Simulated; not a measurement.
# Notes on Nb₃Sb

```yaml
crystal:
  lattice:
    - [5.29237, 0.00000, 0.00000]
    - [0.00000, 5.29237, 0.00000]
    - [0.00000, 0.00000, 5.29237]
  atoms:
    - { symbol: Nb, position: [0.25000, 0.00000, 0.50000] }
    - { symbol: Nb, position: [0.50000, 0.75000, 0.00000] }
    - { symbol: Nb, position: [0.75000, 0.00000, 0.50000] }
    - { symbol: Nb, position: [0.50000, 0.25000, 0.00000] }
    - { symbol: Nb, position: [0.00000, 0.50000, 0.75000] }
    - { symbol: Nb, position: [0.00000, 0.50000, 0.25000] }
    - { symbol: Sb, position: [0.00000, 0.00000, 0.00000] }
    - { symbol: Sb, position: [0.50000, 0.50000, 0.50000] }
```

Method: PBE, no spin polarisation; PAW, plane waves to 420 eV, 7×7×7 Γ-centred mesh, gaussian occupations (width 0.0602 eV), atoms fixed.

- Charges: Bader charges in e: Nb +0.33, Sb -0.98. In the mean Nb gives up most and Sb takes most.
- Formation energy: -0.29 eV an atom against the elements' usual phases (free molecules for gases, crystals otherwise, with no correction for O₂ or N₂), so it is bound against them; other compounds may still compete. Relaxing would lower it.
- At the Fermi level: It is a metal, with about 4.7 states/eV a cell as the mean within 0.25 eV of the Fermi level, mostly Nb d (90 %).
- Stress: The pressure is 0.2 GPa (compression positive), so with the atoms held at these fractions the cell is close to zero pressure.

Origin: a known structure type with other elements, at an estimated volume, so it need not be a known compound.

Time and hardware: the run behind this (8 atoms in its input) took 59 s on one thread (processor not recorded). The program was a development build.
